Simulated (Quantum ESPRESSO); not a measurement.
## TePt under changes of volume

One of the cells (34.171 Å³/atom); the others are scaled copies at fixed shape and fractional positions:

```
CELL_PARAMETERS angstrom
0.00000 3.24504 3.24504
3.24504 0.00000 3.24504
3.24504 3.24504 0.00000
ATOMIC_POSITIONS crystal
Pt 0.00000 0.00000 0.00000
Te 0.25000 0.25000 0.25000
```

Measurements of this composition are mostly on another form, of space group No. 166.

```yaml
Program: Quantum ESPRESSO 7.5
Functional: PBE
Potentials_or_basis: SSSP 1.3 efficiency PBE
Cutoff: 748 eV
Density_cutoff: 5987 eV
k_mesh: 7 × 7 × 7
Occupations: fermi-dirac, width 0.05 eV
Spin: no spin polarisation
```

| volume (Å³/atom) | energy over the lowest point (meV/atom) | pressure (GPa) |
| --- | --- | --- |
| 32.121 | 0.00 | -8.2 |
| 32.804 | 36.68 | -9.0 |
| 33.488 | 76.21 | -9.6 |
| 34.171 | ? | ? |
| 34.855 | 162.04 | -10.5 |
| 35.538 | 207.56 | -10.8 |
| 36.222 | 254.41 | -11.1 |

Question: What does the run at 34.171 Å³/atom give?

Answer: Energy over the lowest point 118.12 meV/atom; pressure -10.1 GPa.

Worked out: A Birch-Murnaghan fit of order 3 (a polynomial in V^(-2/3)) to the other rows has no minimum within the range. It gives 118.12 meV/atom at 34.171 Å³/atom, against the run's 118.12, and -dE/dV = -10.1 GPa, against -10.1.

Energies are extrapolated to zero smearing.

Time and hardware: 7 timed runs behind this (PBE single point; inputs of 2 atoms) needed 37 to 44 s of wall time each (median 40 s), on one thread of Arm Neoverse V1. Launch command: `OMP_NUM_THREADS=1 pw.x -in pw.in > pw.out`. The hosts were shared with other jobs.
